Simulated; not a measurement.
These are results of DFT PBE, scalar-relativistic, plane waves, PAW, not measurements. Each cell gets a short relaxation within its symmetry: 420 eV, a coarse mesh through Γ, smearing of 0.2 eV, at most 16 steps to 0.08 eV/Å and 0.8 GPa. No spin polarisation. Energies are free energies per atom, good to about 0.1 eV/atom between metallic cells, end volumes are rough, and groups of ends are read at 0.1 Å.

Two trial cells of Nb₃B₅, not yet relaxed:

Cell 1.

```
CELL_PARAMETERS angstrom
5.40000 0.00000 0.00000
-2.70000 4.67654 0.00000
0.00000 0.00000 3.30000
ATOMIC_POSITIONS crystal
Nb 0.66670 0.66670 0.50000
Nb 0.33330 0.00000 0.50000
Nb 0.00000 0.33330 0.50000
B 0.00000 0.66670 0.00000
B 0.33333 0.66667 0.00000
B 0.33330 0.33330 0.00000
B 0.66667 0.33333 0.00000
B 0.66670 0.00000 0.00000
```

Cell 2.

```
CELL_PARAMETERS angstrom
-2.83139 2.83139 2.83139
2.83139 -2.83139 2.83139
2.83139 2.83139 -2.83139
ATOMIC_POSITIONS crystal
Nb 0.00000 0.50000 0.50000
Nb 0.50000 0.00000 0.50000
Nb 0.50000 0.50000 0.00000
B 0.55122 0.55122 0.55122
B 0.00000 0.00000 0.44878
B 0.00000 0.44878 0.00000
B 0.44878 0.00000 0.00000
B 0.00000 0.00000 0.00000
```

Question: Compare their energies before and after the relaxation.

Answer: As given, cell 1 is lower by 1.09 eV/atom. Relaxed, cell 1 is lower by 0.92 eV/atom, so the order holds. Cell 1 goes from P-62m at 10.4 Å³/atom to P-62m at 10.2 Å³/atom and gains 0.02 eV/atom. Cell 2 goes from I-43m at 11.3 Å³/atom to I-43m at 11.0 Å³/atom and gains 0.19 eV/atom. The closest pair in cell 1 goes from B–B at 1.80 Å to B–B at 1.77 Å. The closest pair in cell 2 goes from B–B at 2.20 Å to B–B at 1.84 Å. At the end: counting B atoms around Nb (those within 1.25 times the shortest such distance or 1.15 times the sum of covalent radii; a plus sign parts nearer from farther groups), cell 1 has Nb 10 and cell 2 has Nb 4+6. Cell 1 holds B–B nets (shortest 1.77 Å); cell 2 holds B–B units of three or more atoms (shortest 1.84 Å).

Time and hardware: of two of the runs behind this (PBE cell relaxation; inputs of 8 atoms), the shorter took 13 s of wall time and the longer 16 s, on one thread of Intel Xeon Platinum 8175M (Skylake/Cascade Lake). Launch command: `dft run input.yaml --threads 1 --pin off --max-ram 2560MiB --backend cpu --events-out ev --progress --plain --runs-dir out`. The hosts were shared with other jobs. The program was a development build.
